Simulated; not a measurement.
**Structure relaxation of Cs2Ga**

The calculation used DFT PBE, scalar-relativistic, plane waves, PAW. Cutoff 420 eV, Γ-centred k mesh, Gaussian smearing, no spin polarisation in the final step.

The start puts Cs2Ga on the sites of a reported MgGa2 cell (P6_3/mmc, No. 194), with Ga in place of Mg, Cs in place of Ga, at a guessed volume.

```
CELL_PARAMETERS angstrom
5.45218 0.00000 0.00000
-2.72609 4.72173 0.00000
0.00000 0.00000 8.76517
ATOMIC_POSITIONS crystal
Cs 0.33333 0.66667 0.45000
Cs 0.66667 0.33333 0.95000
Cs 0.33333 0.66667 0.05000
Cs 0.66667 0.33333 0.55000
Ga 0.00000 0.00000 0.25000
Ga 0.00000 0.00000 0.75000
```

Cell and atoms relax at zero pressure; the relaxation can't lower the symmetry of the start. After a coarse first stage the cell is made exact in the group found at 0.06 Å.

Energies over the elements count from the elements' standard structures at the same level, with no empirical corrections.

(1) Describe the relaxed structure.

(2) What are its volume, energy, density and gap?

## Answers

(1) It ends in P6/mmm (No. 191). Conventional cell: a = 6.647 Å, c = 4.143 Å. Around Cs lie 3 Cs at 3.84 Å, 2 Cs at 4.14 Å and 6 Ga at 4.36 Å; Ga has 2 Ga at 4.14 Å and 12 Cs at 4.36 Å.

```xyz
3
Lattice="6.6475 0.0000 0.0000 -3.3237 5.7569 0.0000 0.0000 0.0000 4.1430" Properties=species:S:1:pos:R:3 pbc="T T T"
Cs    0.0000    3.8379    0.0000
Cs    3.3237    1.9190    0.0000
Ga    0.0000    0.0000    2.0715
```

(2) The volume per atom is 52.85 Å³, the density is 3.51 g/cm³ and the energy over the elements is 0.35 eV/atom. The gap on the 12×12×12 mesh is 0 eV (a metal).

The final run used a 12×12×12 mesh on its 3-atom cell and 0.10 eV smearing. The k mesh leaves about 4 meV/atom of noise in metals. A structure relaxed within its symmetry needn't be a true minimum.

Cost: 3 runs of about 5.8 core-minutes in all, on Arm Neoverse V1 (shared hosts).